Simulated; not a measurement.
## Relaxing Cs₃Hf

Level of theory: DFT PBE, scalar-relativistic, plane waves, PAW. Cutoff 420 eV, Γ-centred k mesh, Gaussian smearing, no spin polarisation in the final step.

The start puts Cs₃Hf on the A15 structure type (Pm-3n, No. 223), with Hf in place of Si, Cs in place of Cr, at a guessed volume.

```
CELL_PARAMETERS angstrom
6.86277 0.00000 0.00000
0.00000 6.86277 0.00000
0.00000 0.00000 6.86277
ATOMIC_POSITIONS crystal
Cs 0.00000 0.50000 0.25000
Cs 0.00000 0.50000 0.75000
Cs 0.25000 0.00000 0.50000
Cs 0.75000 0.00000 0.50000
Cs 0.50000 0.75000 0.00000
Cs 0.50000 0.25000 0.00000
Hf 0.00000 0.00000 0.00000
Hf 0.50000 0.50000 0.50000
```

Steps on the 4×4×4 mesh (8 atoms). 5 of 5 steps are shown, and the free energy counts from the last. Trial steps that were taken back and renewals of the plane-wave basis can be among the rows.

```
step  ΔF (meV/atom) V (Å³/atom) P (GPa)
   1          232.7        40.40     4.67
   2          100.5        46.46     2.54
   3           27.0        53.25     1.05
   4            5.7        59.30     0.12
   5            0.0        59.30     0.33
```

Steps on the 6×6×6 mesh (8 atoms). 4 of 4 steps are shown, and the free energy counts from the last.

| step | ΔF (meV/atom) | V (Å³/atom) | P (GPa) |
| --- | --- | --- | --- |
| 1 | 3.6 | 59.30 | 0.32 |
| 2 | 2.4 | 59.98 | 0.26 |
| 3 | 0.1 | 62.84 | 0.02 |
| 4 | 0.0 | 62.84 | 0.02 |

A final relaxation ran on a 6×6×6 mesh. The relaxed crystal, Pm-3n (No. 223):

```
Cs Hf
1.0
     7.95126    0.00000    0.00000
     0.00000    7.95126    0.00000
     0.00000    0.00000    7.95126
Cs Hf
6 2
Direct
  0.00000 0.50000 0.25000
  0.00000 0.50000 0.75000
  0.25000 0.00000 0.50000
  0.75000 0.00000 0.50000
  0.50000 0.75000 0.00000
  0.50000 0.25000 0.00000
  0.00000 0.00000 0.00000
  0.50000 0.50000 0.50000
```

```
Volume per atom          : 62.84 Å³
Density                  : 3.81 g/cm³
Energy over the elements : 1.25 eV/atom
Gap on the 6×6×6 mesh    : 0 eV (a metal)
```

Formation energies are uncorrected and refer to the elements' standard structures at the same level.

The final run used a 6×6×6 mesh on its 8-atom cell and 0.10 eV smearing. For metals, differences of a few meV/atom aren't resolved. Spin–orbit coupling is left out.

Symmetry constrained the relaxation, so the result can be a saddle point.

Cost: 3 runs of about 5.7 core-minutes in all, on Arm Neoverse V1 (shared hosts).